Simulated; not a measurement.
Structures of Sr₃O: which is lowest?

Plane-wave DFT with scalar-relativistic PAW potentials, cutoff 420 eV, Γ-centred meshes chosen by cell and gap, Gaussian smearing with energies taken to zero width. Every cell was relaxed (cell and atoms) in a run of its own, within the symmetry of its start. Functional: PBE.

Relaxed structures (starts from databases or built by putting these elements on another compound's sites):
A. Pm-3m, 4 atoms in the computed cell, a = 5.249 Å; sites (symmetry × multiplicity) Sr 4/mm.m × 3, O m-3m × 1; start: built
B. P4/mmm, 4 atoms in the computed cell, a = 5.573 Å, c = 4.583 Å; sites (symmetry × multiplicity) Sr 4/mmm × 1 + mmm. × 2, O 4/mmm × 1; start: built
C. Fm-3m, 4 atoms in the computed cell, a = 8.510 Å; sites (symmetry × multiplicity) Sr -43m × 8 + m-3m × 4, O m-3m × 4; start: built

Rank them by energy. Could pressure change the order?

```csv
structure,group,E − E(lowest) (meV/atom),V (Å³/atom),gap on mesh (eV)
B,P4/mmm,0.0,35.59,0.00
A,Pm-3m,11.1,36.16,0.00
C,Fm-3m,213,38.52,0.00
```

B is lowest, 11 meV/atom under A. The lowest is also the densest of these, so pressure wouldn't bring one of the others in at first order. Other structures may lie lower than all of these, and vibrations aren't counted.

Spin polarisation was left out, and a magnetic state may lie lower.

Run times: 3 timed runs behind this (PBE cell relaxation; inputs of 4 atoms) took 35 s to 3.1 min of wall time each, on one thread of Arm Neoverse V2. Launch command: `dft run input.yaml --threads 1 --pin off --max-ram 2560MiB --backend cpu --events-out ev --progress --plain --runs-dir out`. The hosts were shared, and the program was a development build.
